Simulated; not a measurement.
**C started in the widest void in 4H-SiC, 193 atoms, charge −2**

All numbers come from an electronic-structure code (PAW, plane waves, no spin–orbit coupling) at the single k point (¼, ¼, ¼) without its symmetry partners. The atoms were relaxed with PBEsol in a fixed cell; other functionals are single points on those atoms unless said otherwise. The valence top and gap of the host come from its small cell on a dense mesh, with the band extrema sought between the mesh points, lined up by the mean potential, PBEsol gap 2.12 eV, HSE06 gap 3.14 eV. The charge correction uses an assumed dielectric constant of 9.7.

Cell: a = 12.312 Å, b = 15.994 Å, c = 10.076 Å, α = 90.00°, β = 90.00°, γ = 90.00°.

Nearest atoms after relaxation, from the placed atom (for vacancies from the middle of the vacant sites): C at 1.48 Å, Si at 1.72 Å, Si at 1.90 Å, Si at 1.93 Å, C at 2.67 Å, C at 2.69 Å, C at 2.73 Å, C at 2.73 Å.

Chemical potentials μ are those of reference phases of the elements at zero temperature by the same functional (the usual solids, diamond for C, grey Sn, and the molecules H2, N2, O2, F2, Cl2, Br2 and S8).

| functional | E(defect) − E(host) − Σ nμ + q·E_VBM (eV) | monopole (eV) | alignment (eV) | formation energy at E_F = VBM (eV) | moment (μB) | wall time, shared host |
| --- | --- | --- | --- | --- | --- | --- |
| PBEsol | 10.51 | 0.63 | -0.12 | 11.02 | 0 (no spin) | 24 s on NVIDIA GB200 (relaxation) |
| HSE06 | 12.32 | 0.63 | -0.07 | 12.88 | 0 (no spin) | 84 s on NVIDIA GB200 |

HSE06 one-electron levels near the gap (the ten most localised at most), from the host's valence top, not corrected for the charge's images:

| level (eV) | spin | filling | atoms sharing it | element of the atom with most weight |
| --- | --- | --- | --- | --- |
| -0.23 | both | 2.00 | 102.5 | spread |
| -0.12 | both | 2.00 | 120.6 | spread |
| 0.31 | both | 2.00 | 10.6 | C |
| 2.01 | both | 2.00 | 8.0 | C |
| 2.21 | both | 2.00 | 9.4 | C |

All elements are taken at their own reference at once; growth conditions shift these energies, within the limits that competing phases set.

One k point and a cell of this size can leave errors of several tenths of an eV in such numbers.

The added carbon has not stayed isolated in the void: it has bonded to a lattice carbon at 1.48 Å and to silicon at 1.72 Å, with two further Si contacts near the normal Si–C bond length. This suggests a split-interstitial-like arrangement in which two carbons crowd into the space of one. The C–C distance lies between those of typical single and double bonds, and the short Si–C contact points to local compression or some multiple-bond character.

The filled levels at 2.01 and 2.21 eV lie in the upper part of the HSE06 gap and are probably carbon p-like states left out of the strong σ framework, which take up the extra electrons. Placing electrons there from a reservoir at the valence top is costly, which accounts for part of the 12.88 eV formation energy. That cost falls by twice any rise in the Fermi level, so n-type conditions favour this charge state relative to less negative ones. Without those other charge states, no acceptor transition level follows.
